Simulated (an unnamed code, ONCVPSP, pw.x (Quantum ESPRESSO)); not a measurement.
## From atom to crystal: ONCV potential for tantalum

| Quantity | Value |
| --- | --- |
| Element | Ta (Z = 73) |
| Generator | ONCVPSP 4.0.1 |
| Type | optimised norm-conserving Vanderbilt (ONCV) |
| Functional | PBE |
| Relativity | scalar-relativistic |
| Frozen core | [Kr] 4d10 4f14 |
| Valence charge | 13 |
| Reference configuration | 5s2 5p6 5d3 6s2 |
| Partial waves | 5s+6s: rc 1.80 bohr, ncon 3, nbas 8, qcut 6.4 1/bohr, 2 projectors; 5p: rc 2.00 bohr, ncon 3, nbas 7, qcut 7.1 1/bohr, 1 projector; 5d: rc 2.90 bohr, ncon 4, nbas 9, qcut 6 1/bohr, 2 projectors, debl 3 Ha; f scattering state at 0.04 Ha: rc 2.90 bohr, ncon 4, nbas 7, qcut 5.3 1/bohr, 2 projectors, debl 0.8 Ha |
| Local potential | polynomial inside 1.65 bohr (lpopt 5, dvloc0 -1 Ha) |
| Core correction | Teter function, fcfact 2.25, rcfact 1.55 |

Crystal test: sc Ta in pw.x 7.5, no spin, 12³ k-points, Fermi–Dirac smearing 0.01 Ry, cutoffs 50/200 Ry. The reference is all-electron LAPW (unnamed code) with the same functional, mesh and smearing; V0 and B0 come from Birch–Murnaghan fits to the pressures at five volumes. Errors are pseudo minus all-electron; Δ is the rms difference of the E(V) curves that follow from these fits, minima aligned, over ±6 % about the mean V0. Mesh and smearing are coarse, so the numbers serve the comparison and aren't converged zero-temperature values; the lattice is a test structure that the element need not adopt.

All-electron: a0 = 2.742 Å (V0 = 20.63 Å³/atom), B0 = 143.1 GPa.

Question: How far does the potential miss the all-electron equation of state?

Answer: mean pressure error (GPa): -0.77; a0 (Å): 2.738; a0 error (%): -0.18; B0 error (%): +2.0; Δ (meV/atom): 3.4. The largest radius (2.90 bohr) exceeds half the bond length (2.58 bohr), so the spheres overlap, which is one possible source of error among others.

```json
{"V (Å³/atom)": "19.357", "P all-electron (GPa)": "10.29", "P pseudo (GPa)": "9.51"}
{"V (Å³/atom)": "19.867", "P all-electron (GPa)": "5.78", "P pseudo (GPa)": "5.01"}
{"V (Å³/atom)": "20.376", "P all-electron (GPa)": "1.79", "P pseudo (GPa)": "1.02"}
{"V (Å³/atom)": "20.885", "P all-electron (GPa)": "-1.75", "P pseudo (GPa)": "-2.52"}
{"V (Å³/atom)": "21.395", "P all-electron (GPa)": "-4.87", "P pseudo (GPa)": "-5.63"}
```

Question: At the middle volume, how do free energy and pressure move when the wave cutoff is lowered (ecutrho kept at four times it)?

Answer:

| cutoff (Ry) | shift of F (meV/atom) | shift of P (GPa) |
| --- | --- | --- |
| 22 | +595.4 | -20.74 |
| 30 | +52.9 | -2.53 |
| 40 | +1.8 | -0.11 |

The run at the middle volume (84 k-points, 8 iterations) took about 6.4 s on one core of a shared host (Intel(R) Xeon(R) 6975P-C, 192 threads, 378 GiB, load 51).
